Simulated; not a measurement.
# Bi2O3: the cost of one run

Method: DFT PBEsol, scalar-relativistic, plane waves, PAW.

16 further runs of the same task are left out: 16 set aside as unsound or not needed.

### Step 1. The starting structure

The structure is trigonal, space group P-3m1 (No. 164). Conventional cell: a = 3.848 Å, b = 3.848 Å, c = 5.909 Å, α = 90.00°, β = 90.00°, γ = 120.00°. Bi (site symmetry 3m) is surrounded by 7 O at 2.30 to 2.64 Å. O (site symmetry 3m) has 4 Bi at 2.30 to 2.34 Å as nearest neighbours. O (site symmetry -3m) is surrounded by 6 Bi at 2.64 Å.

Structure file:

```xyz
5
Lattice="3.8479 0.0000 0.0000 -1.9239 3.3324 0.0000 0.0000 0.0000 5.9092" Properties=species:S:1:pos:R:3 pbc="T T T"
Bi    1.9239    1.1108    4.4765
Bi    0.0000    2.2216    1.4327
O     1.9239    1.1108    2.1754
O     0.0000    2.2216    3.7338
O     0.0000    0.0000    0.0000
```

It goes back to an entry of the Materials Project, which need not be the stable form.

It is the result of an earlier relaxation at this level (volume 15.15 Å³/atom; gap on the mesh: 1.16 eV).

### Step 2. The scan

Atoms count from 1 in the order of the input.

The energy is mapped over a free internal coordinate and the cell.

First coordinate, shift of Bi1 along [0 0 1], its symmetry partners moved as symmetry demands (measured in the relaxed cell): 7 values from −0.276 Å. Second coordinate, c/a of the conventional cell at fixed volume: 7 values from 1.336 to 1.735.

Nothing else is relaxed (all other coordinates fixed). Energies count from the relaxed crystal. Points are written as (first, second).

### Step 3. The run at (−0.276 Å, 1.336)

input.yaml

```yaml
crystal:
  lattice:
    - [4.0306800043, 0.0, 0.0]
    - [-2.0153400022, 3.4906712782, 0.0]
    - [0.0, 0.0, 5.3853915537]
  atoms:
    - { symbol: Bi, position: [0.6666666667, 0.3333333333, 0.7108357864] }
    - { symbol: Bi, position: [0.3333333333, 0.6666666667, 0.2891642136] }
    - { symbol: O, position: [0.6666666667, 0.3333333333, 0.3681366921] }
    - { symbol: O, position: [0.3333333333, 0.6666666667, 0.6318633079] }
    - { symbol: O, position: [0.0, 0.0, 0.0] }
basis:
  ecutwfc: 520.0
kpoints:
  mp_grid: { grid: [9, 9, 6] }
hamiltonian:
  xc: pbesol
scf:
  occupations: { method: gaussian, width: 0.05 }
output:
  forces: true
  stress: true
  eigenvalues: true
```

Launch:

```console
$ dft run input.yaml --threads 1 --pin off --max-ram 2048MiB --backend cpu --events-out ev --progress --plain --runs-dir out
```

What time and memory should one allow on 1 thread of Intel Xeon 6975P-C (Granite Rapids), shared host?

About 5.1 s, with a peak of 0.49 GiB.
